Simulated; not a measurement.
TaTe, 2 atoms in the cell. The structure is cubic, space group Pm-3m (No. 221). The conventional cell has a = 3.617 Å, b = 3.617 Å, c = 3.617 Å, α = 90.00°, β = 90.00°, γ = 90.00°. Ta (site symmetry m-3m) is surrounded by 8 Te at 3.13 Å. Te (site symmetry m-3m) is surrounded by 8 Ta at 3.13 Å. The cell was built by a generator and needn't be a form met in nature.

```yaml
Program: an electronic-structure code
Task: phonons
Functional: PBEsol
Potentials_or_basis: built-in PAW
Cutoff: "420 eV (not typed: the program's choice for these potentials)"
k_mesh: 5 × 5 × 5
Occupations: fermi-dirac, width 0.05 eV
Spin: no spin polarisation
```

Potentials or basis: built-in PAW.

Command:

```sh
$ dft run input.yaml --threads 2 --pin off --max-ram 5632MiB --backend cpu --events-out ev --progress --plain --runs-dir out
```

Hardware: 2 threads of Intel(R) Xeon(R) Processor @ 2.70GHz, on a shared host.

Problem. How long does it take, and how much memory?

Solution. It took 3.2 s on 2 threads of Intel(R) Xeon(R) Processor @ 2.70GHz, on a shared host, peak memory 0.43 GiB. Counts: scf iterations 8, plane waves 925, k points 18, bands 19.
